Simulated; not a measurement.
## Zr2Ti3C5: balancing the decomposition

Level of theory: DFT PBE, scalar-relativistic, plane waves, PAW. Settings: cutoff 420 eV, Γ-centred meshes spaced at most about 0.3 Å⁻¹, and about 0.25 Å⁻¹ or finer for metals (2π included), Gaussian smearing. No spin polarisation.

Energies over the elements count from the elements' standard structures at the same level, with no fitted energy shifts.

These are static total energies at zero pressure. The reference form of C is held partly by dispersion forces, which this level lacks.

A trial structure of Zr2Ti3C5 (reached from: Zr and Ti ordered on rock salt sites; relaxed: space group R-3m (No. 166), a = 3.184 Å, c = 38.760 Å) has a formation energy of -0.782 eV/atom. At its composition the lowest mixture among the elements and 10 reference phases computed alike (others may be missing) consists of these:

| phase | source | ΔE_f (eV/atom) |
| --- | --- | --- |
| TiC (Fm-3m) | textbook type | -0.831 |
| ZrC (Fm-3m) | textbook type | -0.858 |

Question: Write the balanced decomposition and find its energy per atom, per formula unit and per mole of formula units.

Answer: Balancing Zr, Ti and C gives Zr2Ti3C5 → 3 TiC + 2 ZrC. The left side holds 10 atoms, and the products take 6/10 (TiC) and 4/10 (ZrC) of them. The mixture therefore lies at 6/10 × (-0.831) + 4/10 × (-0.858) = -0.842 eV/atom. The reaction energy is -0.842 − (-0.782) = -0.060 eV/atom. Times 10 atoms that is -0.600 eV per Zr2Ti3C5, and times 96.485 it is -58 kJ per mole of Zr2Ti3C5. Decomposition is downhill, so the trial structure is unstable against this mixture.
